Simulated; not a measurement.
**Structures of BeCl₃: which is lowest?**

Plane-wave DFT with scalar-relativistic PAW potentials, cutoff 420 eV, Γ-centred meshes chosen by cell and gap, Gaussian smearing with energies taken to zero width. Every cell was relaxed (cell and atoms) in a run of its own, within the symmetry of its start. Functional: PBE.

Relaxed structures (starts from databases or built by putting these elements on another compound's sites):
A. Pm-3m, 4 atoms in the computed cell, a = 4.491 Å; sites (symmetry × multiplicity) Be m-3m × 1, Cl 4/mm.m × 3; start: built
B. R-3c, 8 atoms in the computed cell, a = 5.736 Å, c = 15.462 Å; sites (symmetry × multiplicity) Be -3. × 6, Cl .2 × 18; start: built
C. P6_322, 8 atoms in the computed cell, a = 5.785 Å, c = 5.023 Å; sites (symmetry × multiplicity) Be 3.2 × 2, Cl .2. × 6; start: built

Question: Rank them by energy. Could pressure change the order?

Answer:
| structure | group | E − E(lowest) (meV/atom) | V (Å³/atom) | gap on mesh (eV) |
| --- | --- | --- | --- | --- |
| B | R-3c | 0.0 | 18.36 | 0.00 |
| C | P6_322 | 2.4 | 18.20 | 0.00 |
| A | Pm-3m | 20.4 | 22.64 | 0.00 |

B and C are level within the 5 meV/atom that separate runs leave open. The two lowest differ in volume by under 3 %, too little for a first-order estimate of what pressure does to that pair (other pairs aren't weighed here). Other structures may lie lower than all of these, and vibrations aren't counted.

Spin polarisation was left out, and a magnetic state may lie lower.

Cost: 3 timed runs behind this (PBE cell relaxation; inputs of 4 to 8 atoms) needed 12 s to 3 min of wall time each, on one thread of Intel Xeon Platinum 8488C (Sapphire Rapids). Launch command: `dft run input.yaml --threads 1 --pin off --max-ram 2560MiB --backend cpu --events-out ev --progress --plain --runs-dir out`. The hosts were shared with other jobs. The program was a development build.
